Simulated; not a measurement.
A trial cell of Sc3AlN4, before relaxation:

```
Sc Al N
1.0
     4.82199    0.00000    0.00000
     0.00000    4.82199    0.00000
     0.00000    0.00000    4.82199
Sc Al N
3 1 4
Cartesian
  2.4110 0.0000 2.4110
  2.4110 2.4110 0.0000
  0.0000 2.4110 2.4110
  0.0000 0.0000 0.0000
  3.6165 1.2055 1.2055
  3.6165 3.6165 3.6165
  1.2055 1.2055 3.6165
  1.2055 3.6165 1.2055
```

These are results of an electronic-structure code, DFT PBE, scalar-relativistic, plane waves, PAW, not measurements. Cutoff 420 eV, Gaussian smearing, Γ-centred meshes. Cell and atoms relax first on a coarse mesh and then on a converged one. In between, the cell is made exact in the group found at 0.06 Å. The steps can't lower the symmetry of their start. No spin polarisation.

A guess keeps its type if space group and coordination stay and the shape of the cell changes little (axis ratios within about 15 %, angles within 6°); the volume may change.

Task: Does it keep its structure type, or change into something else?

Result: It keeps its type. The symmetry stays P-43m (No. 215). The volume per atom shrinks by 3.2 %, from 14.0 to 13.6 Å³. The shortest distance goes from 2.09 Å (Al–N and Sc–N) to 1.96 Å (Al–N). Counting neighbours within 15 % of an atom's shortest distance, the start has Al 4, N 4, Sc 4 and the end Al 4, N 4, Sc 4.

The last run used a 6×6×6 mesh for its 8-atom cell and Gaussian smearing of 0.02 eV. Symmetry constrained the relaxation, so the result can be a saddle point. Another cell of Sc3AlN4 relaxed alike, in Cmmm, lies 173 meV/atom lower, so this cell isn't the stable form at this level.

Wall time of the runs with 8 atoms in the input, where recorded: PBE single point, 2 s; PBE cell relaxation (3 runs), 9.8 to 50 s each. They ran on one thread of Intel Xeon 6975P-C (Granite Rapids). Launch command: `dft run input.yaml --threads 1 --pin off --max-ram 2560MiB --backend cpu --events-out ev --progress --plain --runs-dir out`. Each time covers all that its run computed. The hosts were shared with other jobs. The program was a development build.
